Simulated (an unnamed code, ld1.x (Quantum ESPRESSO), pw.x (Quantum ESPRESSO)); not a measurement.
**From atom to crystal: RRKJ potential for Si**

```
Element                 : silicon
Generator               : ld1.x (Quantum ESPRESSO) 7.5
Type                    : norm-conserving RRKJ (Kleinman–Bylander form)
Functional              : PBEsol
Relativity              : scalar-relativistic
Frozen core             : [Ne]
Valence charge          : 4
Reference configuration : 3s2 3p2
Partial waves           : 3p (bound): rc 2.06 bohr; 3d channel at 0.15 Ry: rc 1.40 bohr; 3s (bound): rc 1.35 bohr
Local potential         : the s channel
Core correction         : none
```

Crystal test: bcc Si in pw.x 7.5, no spin, 15³ k-points, Fermi–Dirac smearing 0.01 Ry, cutoffs 100/400 Ry. The reference is all-electron LAPW (unnamed code) with the same functional, mesh and smearing; V0 and B0 come from Birch–Murnaghan fits to the pressures at five volumes. Errors are pseudo minus all-electron; Δ is the rms difference of the E(V) curves that follow from these fits, minima aligned, over ±6 % about the mean V0. Mesh and smearing are coarse, so the numbers serve the comparison and aren't converged zero-temperature values; the lattice is a test structure that the element need not adopt.

```json
{"V (Å³/atom)": "13.541", "P all-electron (GPa)": "5.98", "P pseudo (GPa)": "5.70"}
{"V (Å³/atom)": "13.898", "P all-electron (GPa)": "2.87", "P pseudo (GPa)": "2.63"}
{"V (Å³/atom)": "14.254", "P all-electron (GPa)": "0.14", "P pseudo (GPa)": "-0.07"}
{"V (Å³/atom)": "14.610", "P all-electron (GPa)": "-2.26", "P pseudo (GPa)": "-2.44"}
{"V (Å³/atom)": "14.967", "P all-electron (GPa)": "-4.35", "P pseudo (GPa)": "-4.52"}
```

All-electron: a0 = 3.056 Å (V0 = 14.27 Å³/atom), B0 = 101.5 GPa.

Pseudopotential: mean pressure error (GPa): -0.22; a0 (Å): 3.054; a0 error (%): -0.07; B0 error (%): -0.2; Δ (meV/atom): 0.7.

Problem. At the middle volume, how do free energy and pressure move when the wave cutoff is lowered (ecutrho kept at four times it)?

Solution.

```tsv
cutoff (Ry)	shift of F (meV/atom)	shift of P (GPa)
45	+35.2	-0.30
60	+25.6	-0.62
80	+2.7	-0.32
```

The run at the middle volume (120 k-points, 6 iterations) took about 12 s on one core of a shared host (Neoverse-V1, 32 threads, 247 GiB, load 26).
